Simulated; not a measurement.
Sr₃Ti₂O₇ at a changed volume — Sr-87 NMR of the central transition

Cell: a structure deposited in the COD, relaxed with PBE at fixed cell and then changed (volume scaled by 0.98, ions relaxed).

Space group I4/mmm (No. 139); a = 3.8728, c = 20.2631 Å.

```
site  Wyckoff  site symmetry       x       y       z
 Sr1       2b          4/mmm  0.0000  0.0000  0.5000
 Sr2       4e            4mm  0.0000  0.0000  0.3151
  Ti       4e            4mm  0.0000  0.0000  0.0980
  O6       2a          4/mmm  0.0000  0.0000  0.0000
  O7       4e            4mm  0.0000  0.0000  0.1947
  O9       8g           2mm.  0.0000  0.5000  0.0964
```

One atom of each set is listed; the run and its k-mesh use a cell of 12 atoms with edges of 10.50, 10.50, 10.50 Å.

Method: Kohn–Sham DFT, PBE, plane waves and PAW, scalar-relativistic, 420 eV cutoff, Γ-centred 11×11×11 k-points, Fermi–Dirac smearing 0.02 eV.

Sr-87 has I = 9/2 and Q = 305.0 mb (Pyykkö 2018); at 18.8 T its Larmor frequency is ν₀ = 34.8 MHz. Only the quadrupole interaction is simulated: positions count from each site's isotropic chemical shift, and shift anisotropy, dipolar and J coupling are left out.

Simulated pattern of one Sr site (static powder, Gaussian broadening 7 kHz):

```json
{"offset (kHz)": "-203.7", "height": "0"}
{"offset (kHz)": "-195.3", "height": "1"}
{"offset (kHz)": "-186.9", "height": "66"}
{"offset (kHz)": "-178.6", "height": "100"}
{"offset (kHz)": "-170.2", "height": "60"}
{"offset (kHz)": "-161.8", "height": "48"}
{"offset (kHz)": "-153.4", "height": "41"}
{"offset (kHz)": "-145.1", "height": "37"}
{"offset (kHz)": "-136.7", "height": "34"}
{"offset (kHz)": "-128.3", "height": "32"}
{"offset (kHz)": "-119.9", "height": "30"}
{"offset (kHz)": "-111.6", "height": "28"}
{"offset (kHz)": "-103.2", "height": "28"}
{"offset (kHz)": "-94.8", "height": "26"}
{"offset (kHz)": "-86.5", "height": "26"}
{"offset (kHz)": "-78.1", "height": "25"}
{"offset (kHz)": "-69.7", "height": "25"}
{"offset (kHz)": "-61.3", "height": "24"}
{"offset (kHz)": "-53.0", "height": "24"}
{"offset (kHz)": "-44.6", "height": "24"}
{"offset (kHz)": "-36.2", "height": "23"}
{"offset (kHz)": "-27.9", "height": "24"}
{"offset (kHz)": "-19.5", "height": "23"}
{"offset (kHz)": "-11.1", "height": "24"}
{"offset (kHz)": "-2.7", "height": "23"}
{"offset (kHz)": "5.6", "height": "18"}
{"offset (kHz)": "14.0", "height": "19"}
{"offset (kHz)": "22.4", "height": "19"}
{"offset (kHz)": "30.7", "height": "20"}
{"offset (kHz)": "39.1", "height": "21"}
{"offset (kHz)": "47.5", "height": "22"}
{"offset (kHz)": "55.9", "height": "24"}
{"offset (kHz)": "64.2", "height": "26"}
{"offset (kHz)": "72.6", "height": "29"}
{"offset (kHz)": "81.0", "height": "33"}
{"offset (kHz)": "89.3", "height": "42"}
{"offset (kHz)": "97.7", "height": "71"}
{"offset (kHz)": "106.1", "height": "47"}
{"offset (kHz)": "114.5", "height": "1"}
{"offset (kHz)": "122.8", "height": "0"}
```

Task: Which |C_Q| and η does the pattern imply?

Result: The pattern spans 289 kHz before broadening and its centre of gravity is at -55.4 kHz, which fixes P_Q; the places of the horns and steps fix η. That gives P_Q = 37.3 MHz, |C_Q| = 37.3 MHz and η = 0.00, the values that the calculation gives site Sr2 (9 O at 2.44–2.75 Å). The other sites have |C_Q| = 10.2 MHz. The sign of C_Q can't be read from the pattern.

An axis of threefold or higher order runs through Sr2, so V_zz lies along it and η is zero.

Without spin–orbit coupling (the program notes it for Sr) the gradients can shift by some per cent, and by up to a factor of two, as the program warns. At this changed cell the PBE pressure is 6 GPa.

Timing: the run behind this (12 atoms in its input) took 67 s of wall time on 4 threads of Arm Neoverse V1, with a peak memory of 1.3 GiB. Command: `dft run input.yaml --threads 4 --pin off --max-ram 8192MiB --backend cpu --events-out ev --progress --plain --runs-dir out`. The host was shared with other jobs. The program was a development build.
